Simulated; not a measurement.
A relaxation computed with an electronic-structure code, from input to last step.

```yaml
crystal:
  lattice:
    - [0.0, 3.7604063358, 3.7604063358]
    - [3.7604063358, 0.0, 3.7604063358]
    - [3.7604063358, 3.7604063358, 0.0]
  atoms:
    - { symbol: Ge, position: [0.625, 0.625, 0.625] }
    - { symbol: Ge, position: [0.125, 0.625, 0.625] }
    - { symbol: Ge, position: [0.625, 0.625, 0.125] }
    - { symbol: Ge, position: [0.625, 0.125, 0.625] }
    - { symbol: P, position: [0.0, 0.0, 0.0] }
    - { symbol: P, position: [0.25, 0.25, 0.25] }
basis:
  ecutwfc: 420
kpoints:
  mp_grid: { grid: [4, 4, 4] }
hamiltonian:
  xc: pbe
scf:
  occupations: { method: gaussian, width: 0.1 }
  lower_state_search: "off"
output:
  forces: true
  stress: true
  eigenvalues: true
relax:
  adjacent_minimum: "off"
  f_tol: 0.04
  max_steps: 70
  cell: { stress_tol: 0.4 }
```

```bash
dft run input.yaml --threads 1 --pin off --max-ram 2560MiB --backend cpu --events-out ev --progress --plain --runs-dir out
```

Computed with an electronic-structure code, DFT PBE, scalar-relativistic, plane waves, PAW.

Of 4 frames 4 are shown, positions in Å and forces in eV/Å; the SCF threshold varies from step to step. Steps run on the plane waves of an earlier cell, with a Pulay correction in the pressure. The basis is chosen afresh for the last frame, the zero of the energies, and at times for earlier ones too; energy and pressure step there, also at an unchanged geometry.

```xyz
6
Lattice="0.0000 3.7604 3.7604 3.7604 0.0000 3.7604 3.7604 3.7604 0.0000" Properties=species:S:1:pos:R:3:forces:R:3 pbc="T T T" step=1 free_energy_over_end_meV_per_atom=28.49 pressure_GPa=6.48
Ge    4.7005    4.7005    4.7005    0.0000    0.0000    0.0000
Ge    4.7005    2.8203    2.8203    0.0000    0.0000    0.0000
Ge    2.8203    2.8203    4.7005    0.0000    0.0000    0.0000
Ge    2.8203    4.7005    2.8203    0.0000    0.0000    0.0000
P     0.0000    0.0000    0.0000    0.0000    0.0000    0.0000
P     1.8802    1.8802    1.8802    0.0000    0.0000    0.0000
6
Lattice="0.0000 3.8731 3.8731 3.8731 0.0000 3.8731 3.8731 3.8731 0.0000" Properties=species:S:1:pos:R:3:forces:R:3 pbc="T T T" step=2 free_energy_over_end_meV_per_atom=0.59 pressure_GPa=-0.48
Ge    4.8414    4.8414    4.8414    0.0000    0.0000    0.0000
Ge    4.8414    2.9049    2.9049    0.0000    0.0000    0.0000
Ge    2.9049    2.9049    4.8414    0.0000    0.0000    0.0000
Ge    2.9049    4.8414    2.9049    0.0000    0.0000    0.0000
P     0.0000    0.0000    0.0000    0.0000    0.0000    0.0000
P     1.9366    1.9366    1.9366    0.0000    0.0000    0.0000
6
Lattice="0.0000 3.8650 3.8650 3.8650 0.0000 3.8650 3.8650 3.8650 0.0000" Properties=species:S:1:pos:R:3:forces:R:3 pbc="T T T" step=3 free_energy_over_end_meV_per_atom=0.37 pressure_GPa=-0.06
Ge    4.8313    4.8313    4.8313    0.0000    0.0000    0.0000
Ge    4.8313    2.8988    2.8988    0.0000    0.0000    0.0000
Ge    2.8988    2.8988    4.8313    0.0000    0.0000    0.0000
Ge    2.8988    4.8313    2.8988    0.0000    0.0000    0.0000
P     0.0000    0.0000    0.0000    0.0000    0.0000    0.0000
P     1.9325    1.9325    1.9325    0.0000    0.0000    0.0000
6
Lattice="0.0000 3.8650 3.8650 3.8650 0.0000 3.8650 3.8650 3.8650 0.0000" Properties=species:S:1:pos:R:3:forces:R:3 pbc="T T T" step=4 free_energy_over_end_meV_per_atom=0.00 pressure_GPa=-0.03
Ge    4.8313    4.8313    4.8313    0.0000    0.0000    0.0000
Ge    4.8313    2.8988    2.8988    0.0000    0.0000    0.0000
Ge    2.8988    2.8988    4.8313    0.0000    0.0000    0.0000
Ge    2.8988    4.8313    2.8988    0.0000    0.0000    0.0000
P     0.0000    0.0000    0.0000    0.0000    0.0000    0.0000
P     1.9325    1.9325    1.9325    0.0000    0.0000    0.0000
```

The start puts this composition into another compound's structure type, which needn't suit it. At the end the space group is Fd-3m (tolerance 0.05 Å).

The k mesh is coarse.

The PBE cell relaxation behind this (6 atoms in its input) needed 11 s of wall time on one thread (processor not recorded). The program was a development build.
